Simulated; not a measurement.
Input and command of a calculation (plane waves; scalar-relativistic PAW potentials unless the input names others):

```yaml
crystal:
  lattice:
    - [3.8779517336, 0.0, 0.0]
    - [-1.9389758668, 3.3584047159, 0.0]
    - [0.0, 0.0, 32.0]
  atoms:
    - { symbol: La, position: [0.0, 0.0, 0.5021252152], spin: 0.36 }
    - { symbol: Cl, position: [0.3333333333, 0.6666666667, 0.5589784928] }
    - { symbol: Br, position: [0.3333333333, 0.6666666667, 0.438896292] }
  periodic: [true, true, false]
basis:
  ecutwfc: 420
kpoints:
  mp_grid: { grid: [4, 4, 1] }
hamiltonian:
  xc: pbe
  dispersion: d3bj
scf:
  occupations: { method: gaussian, width: 0.02 }
  lower_state_search: "off"
output:
  forces: true
  eigenvalues: true
  stress: true
magnetization:
  spin_polarized: true
```

```bash
dft run input.yaml --threads 4 --pin off --max-ram 7168MiB --backend cpu --events-out ev --progress --plain --runs-dir out
```

Abridged log:
```
Basis set: ecut = 420 eV, 8207 PW (Γ), exchange–correlation on 54×54×432 points (8 copies of the dense FFT grid, shifted against one another)
Bands: 17, of which v1, the nominal top of the filled ones, is band 13 counted from 1 (12 counted from 0)
Symmetry: 6 space group operations
k-points: 4 of 16 (time reversal used)
SCF iter   1: F=—  HF=-10119.274671 eV  |F-HF|=—  |Δ(HF+E_count)|=         —  Δρ=5.79e-3 (↑5.79e-3 ↓5.39e-3)  dr2=1.18e0  dr2_m=1.55e-2  M=0.125 μB ∫|m|=0.136 μB  β_m=0.30  ethr=3.10e-3  ⟨swp⟩=10.8  Hψ=1070  notcnv=0
SCF iter   2: F=—  HF=-10118.987104 eV  |F-HF|=—  |Δ(HF+E_count)|=   2.88e-1  Δρ=3.38e-3 (↑3.38e-3 ↓2.80e-3)  dr2=1.93e-1  dr2_m=6.80e-3  M=0.201 μB ∫|m|=0.204 μB  β_m=0.30  ethr=3.10e-3  ⟨swp⟩=2.4  Hψ=289  notcnv=0  defer=3
SCF iter   3: F=—  HF=-10118.966164 eV  |F-HF|=—  |Δ(HF+E_count)|=   2.09e-2  Δρ=1.98e-3 (↑1.98e-3 ↓1.90e-3)  dr2=7.04e-2  dr2_m=3.25e-3  M=0.247 μB ∫|m|=0.248 μB  β_m=0.30  ethr=7.74e-4  ⟨swp⟩=5.5  Hψ=362  notcnv=0  defer=3
SCF iter   4: F=—  HF=-10118.967874 eV  |F-HF|=—  |Δ(HF+E_count)|=   1.71e-3  Δρ=1.27e-3 (↑1.27e-3 ↓1.25e-3)  dr2=1.78e-2  dr2_m=1.74e-3  M=0.250 μB ∫|m|=0.252 μB  β_m=0.30  ethr=2.82e-4  ⟨swp⟩=3.5  Hψ=300  notcnv=0  defer=2
SCF iter   5: F=—  HF=-10118.972551 eV  |F-HF|=—  |Δ(HF+E_count)|=   4.68e-3  Δρ=7.64e-4 (↑7.64e-4 ↓7.61e-4)  dr2=3.92e-3  dr2_m=9.94e-4  M=0.253 μB ∫|m|=0.254 μB  β_m=0.30  ethr=7.11e-5  ⟨swp⟩=3.4  Hψ=290  notcnv=0  defer=2
SCF iter   6: F=—  HF=-10118.975457 eV  |F-HF|=—  |Δ(HF+E_count)|=   2.91e-3  Δρ=5.36e-4 (↑5.36e-4 ↓5.06e-4)  dr2=1.69e-4  dr2_m=9.93e-4  M=0.316 μB ∫|m|=0.317 μB  β_m=1.00  ethr=1.57e-5  ⟨swp⟩=3.4  Hψ=312  notcnv=0  defer=2
SCF iter   7: F=—  HF=-10119.003195 eV  |F-HF|=—  |Δ(HF+E_count)|=   2.77e-2  Δρ=3.25e-3 (↑3.25e-3 ↓2.78e-3)  dr2=9.51e-3  dr2_m=3.38e-2  M=0.955 μB ∫|m|=0.955 μB  β_m=1.00  ethr=6.75e-7  ⟨swp⟩=4.5  Hψ=382  notcnv=0  defer=2
SCF iter   8: F=—  HF=-10119.139217 eV  |F-HF|=—  |Δ(HF+E_count)|=   1.36e-1  Δρ=1.12e-3 (↑1.12e-3 ↓6.85e-4)  dr2=1.27e-2  dr2_m=1.65e-3  M=1.000 μB ∫|m|=1.009 μB  β_m=1.00  ethr=6.75e-7  ⟨swp⟩=6.6  Hψ=545  notcnv=0  defer=2
   ...
SCF iter  10: F=—  HF=-10119.142550 eV  |F-HF|=—  |Δ(HF+E_count)|=   1.34e-3  Δρ=5.76e-4 (↑5.76e-4 ↓3.76e-4)  dr2=3.81e-3  dr2_m=2.13e-4  M=1.000 μB ∫|m|=1.013 μB  β_m=0.37  ethr=6.75e-7  ⟨swp⟩=4.1  Hψ=386  notcnv=0  defer=2
SCF iter  11: F=—  HF=-10119.142511 eV  |F-HF|=—  |Δ(HF+E_count)|=   3.93e-5  Δρ=3.58e-4 (↑3.58e-4 ↓2.31e-4)  dr2=1.72e-3  dr2_m=8.48e-5  M=1.000 μB ∫|m|=1.014 μB  β_m=0.49  ethr=6.75e-7  ⟨swp⟩=3.0  Hψ=308  notcnv=0  defer=2
SCF iter  12: F=—  HF=-10119.142866 eV  |F-HF|=—  |Δ(HF+E_count)|=   3.55e-4  Δρ=1.57e-4 (↑1.57e-4 ↓1.25e-4)  dr2=2.04e-3  dr2_m=7.43e-6  M=1.000 μB ∫|m|=1.014 μB  β_m=0.37  ethr=6.75e-7  ⟨swp⟩=3.9  Hψ=363  notcnv=0  defer=3
SCF iter  13: F=—  HF=-10119.142513 eV  |F-HF|=—  |Δ(HF+E_count)|=   3.53e-4  Δρ=3.87e-5 (↑3.87e-5 ↓3.49e-5)  dr2=1.26e-5  dr2_m=1.50e-6  M=1.000 μB ∫|m|=1.014 μB  β_m=0.48  ethr=6.75e-7  ⟨swp⟩=3.1  Hψ=309  notcnv=0  defer=3
SCF iter  14: F=—  HF=-10119.142603 eV  |F-HF|=—  |Δ(HF+E_count)|=   9.00e-5  Δρ=1.32e-5 (↑1.32e-5 ↓1.05e-5)  dr2=9.52e-7  dr2_m=2.34e-7  M=1.000 μB ∫|m|=1.014 μB  β_m=0.54  ethr=5.02e-8  ⟨swp⟩=3.0  Hψ=306  notcnv=0  defer=3
SCF iter  15: F=-10119.142604 eV  HF=-10119.142604 eV  |F-HF|=5.26e-8  |Δ(HF+E_count)|=   7.86e-7  Δρ=3.58e-6 (↑3.58e-6 ↓2.76e-6)  dr2=3.06e-8  dr2_m=2.35e-8  M=1.000 μB ∫|m|=1.014 μB  β_m=0.68  ethr=4.00e-10  ⟨swp⟩=11.1  Hψ=1100  notcnv=0
SCF iter  16: F=-10119.142604 eV  HF=-10119.142604 eV  |F-HF|=2.00e-11  |Δ(HF+E_count)|=   6.73e-8  Δρ=6.77e-7 (↑6.63e-7 ↓6.77e-7)  dr2=3.28e-9  dr2_m=1.24e-9  M=1.000 μB ∫|m|=1.014 μB  β_m=0.69  ethr=1.22e-10  ⟨swp⟩=3.6  Hψ=568  notcnv=0
SCF iter  17: F=-10119.142604 eV  HF=-10119.142604 eV  |F-HF|=5.64e-11  |Δ(HF+E_count)|=   2.06e-9  Δρ=2.22e-7 (↑2.13e-7 ↓2.22e-7)  dr2=2.62e-10  dr2_m=1.45e-10  M=1.000 μB ∫|m|=1.014 μB  ethr=1.31e-11  ⟨swp⟩=3.0  Hψ=553  notcnv=0
SCF 1 converged in 17 iterations: F = -10119.142604 eV  dr2 = 2.62e-10
SCF converged after 17 iterations
Magnetization: 1.0000 μB (13.0000 up, 12.0000 down)
Absolute magnetization: 1.0143 μB (∫|ρ↑−ρ↓|, with the PAW one-centre terms)
Spin contamination: 0.0022 ħ² per cell (⟨S²⟩ above its minimum at these occupations)
Per-site moments (μB) at R_I (Å): [(0.32861579, 1.19002545), (0.02341633, 1.19002545), (0.01378970, 1.24481283)]
Free energy (F): -10119.142604 eV
Harris-Foulkes:  -10119.142604 eV  (|F-HF|=5.64e-11)
Internal energy: -10119.142604 eV  (E = F + TS)
E sigma→0 (E₀):  -10119.142604 eV
Fermi energy:    -4.153326 eV
  E_disp       = -0.607914  (pairwise vdW)
--- Forces (eV/Å), atoms counted from 1 ---
  atom   1  La     0.00000000     0.00000000    -0.00077666
  atom   2  Cl     0.00000000     0.00000000    -0.02330545
  atom   3  Br     0.00000000     0.00000000     0.02408499
--- 2D stress c σ (N/m, compression-positive) ---
        2.046647       0.000000       0.000000
        0.000000       2.046647       0.000000
        0.000000       0.000000       0.000000
  P = ½ c Tr σ = 2.0466 N/m
```

Apart from outputs and empty bands, the input differs from a reference run on usual settings in kpoints.mp_grid.grid: [9, 9, 1] → [4, 4, 1]. The reference, at the same geometry (not necessarily relaxed), gave largest force 0.001 eV/Å, gap on the mesh 0.42 eV. This run converged in 17 SCF iterations with an energy at zero smearing 0.25 meV/atom above the reference's, largest force 0.024 eV/Å, gap on the mesh 0.73 eV. Its k mesh is too loose for a converged result.

Spin-orbit coupling is left out, which matters for the bands of heavy elements. Empty f levels come out too low without a Hubbard U and can form the conduction band's edge or flat bands above it. The sheet is a generated trial structure of the 1H type, which may not exist.

Time: 6 s on 4 threads of Arm Neoverse N1, on a shared host, peak memory 0.67 GiB.
